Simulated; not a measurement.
**CoSi$_{2}$Ni: phonons across the zone**

These are results of an electronic-structure code, DFT PBE, scalar-relativistic, plane waves, PAW, not measurements. Settings: 420 eV plane-wave cutoff, Γ-centred 12×8×8 mesh, Fermi-Dirac smearing of 0.15 eV. No spin polarisation. Phonons by linear response, acoustic sum rule imposed.

The cell, relaxed at this level:
```
Co Si Ni
1.0
     3.15521    0.00000    0.00000
     0.00000    5.23076    0.00000
     0.00000    0.00000    5.80815
Co Si Ni
2 4 2
Direct
  0.50000 0.24524 0.19426
  0.00000 0.75476 0.69426
  0.00000 0.43125 0.42784
  0.50000 0.56875 0.92784
  0.00000 0.93675 0.07073
  0.50000 0.06325 0.57073
  0.50000 0.74349 0.30717
  0.00000 0.25651 0.80717
```

The cell was found from a structure generator's guess, not taken from experiment. In a metal, frequencies and elastic constants depend on the k mesh and the smearing, soft modes and shear constants most. Some empty bands missed the eigensolver's threshold. The q mesh is coarse, so values between its points are rough.

Force constants from linear response on a 2×1×1 q mesh.

(1) Is the structure dynamically stable on the q mesh?

(2) Give the frequencies (cm⁻¹) at the zone-boundary points of high symmetry (interpolated where a point lies off the q mesh).

Answers

(1) Yes, on this mesh: no mode is imaginary.

(2)
```tsv
point	q	frequencies
X	0.500 0.000 0.000	77 77 120 120 190 190 191 191 224 224 228 228 292 292 298 298 362 362 379 379 391 391 398 398
S	0.500 0.500 0.000	61 61 113 113 172 172 208 208 223 223 252 252 282 282 293 293 364 364 384 384 388 388 395 395
Y	0.000 0.500 0.000	116 123 130 131 150 171 180 180 226 247 249 265 286 297 300 307 320 328 332 352 389 390 401 444
Z	0.000 0.000 0.500	99 99 119 119 176 176 198 198 223 223 242 242 301 301 314 314 329 329 338 338 397 397 412 412
U	0.500 0.000 0.500	66 66 102 102 194 194 202 202 225 225 245 245 282 282 291 291 366 366 375 375 392 392 399 399
R	0.500 0.500 0.500	59 59 117 117 170 170 206 206 224 224 240 240 293 293 302 302 360 360 376 376 393 393 395 395
T	0.000 0.500 0.500	142 142 145 145 158 158 181 181 214 214 267 267 282 282 306 306 328 328 329 329 393 393 426 426
```

Run time: the PBE phonon run behind this took 26 min (wall time) on 4 threads of AMD EPYC (Zen 3), with a peak memory of 3.5 GiB. The command was `dft run input.yaml --threads 4 --pin off --max-ram 8192MiB --backend cpu --events-out ev --progress --plain --runs-dir out`. The host was shared, so the time is rough. The program was a development build.
